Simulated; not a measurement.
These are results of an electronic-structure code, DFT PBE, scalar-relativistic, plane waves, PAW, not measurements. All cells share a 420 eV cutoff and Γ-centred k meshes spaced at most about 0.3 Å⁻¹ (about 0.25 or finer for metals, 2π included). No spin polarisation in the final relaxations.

All energies are static (0 K, no zero-point motion).

Two relaxed structures of LiGeN:

A. Space group P4/nmm (No. 129), tetragonal, a = 3.384 Å, c = 7.312 Å. Li has 1 N at 1.98 Å and 4 N at 2.43 Å; Ge has 1 N at 1.72 Å; N is surrounded by 1 Ge at 1.72 Å and 1 Li at 1.98 Å.

B. Space group P6_3/mmc (No. 194), hexagonal, a = 3.423 Å, c = 6.777 Å. Li is surrounded by 3 N at 1.98 Å and 6 Ge at 2.60 Å; Ge has 6 Li at 2.60 Å and 6 N at 2.60 Å; around N lie 3 Li at 1.98 Å and 6 Ge at 2.60 Å.

Task: Which is lower in energy, and by how much?

Result: A is lower, by 0.36 eV/atom. A has space group P4/nmm (No. 129), 14.0 Å³/atom and no gap on its mesh; B has space group P6_3/mmc (No. 194), 11.5 Å³/atom and no gap. The shortest distance is 1.72 Å (Ge–N) in A and 1.98 Å (Li–N) in B. The lower one is the more open, so pressure narrows the difference. Even the lower one lies +0.06 eV/atom against the reference forms of the elements (uncorrected), a margin that errors in the energy of the gaseous reference can exceed. Both come from invented guesses. A third cell relaxed alike, in P3m1, lies 0.35 eV/atom below the lower of the two.

Cells relaxed within their symmetry can be saddle points.

Cost: 3 of the runs behind this (PBE cell relaxation; inputs of 3 to 6 atoms) took 25 to 86 s of wall time each, on one thread of Arm Neoverse V1. Launch command: `dft run input.yaml --threads 1 --pin off --max-ram 2560MiB --backend cpu --events-out ev --progress --plain --runs-dir out`. The hosts were shared, and the program was a development build.
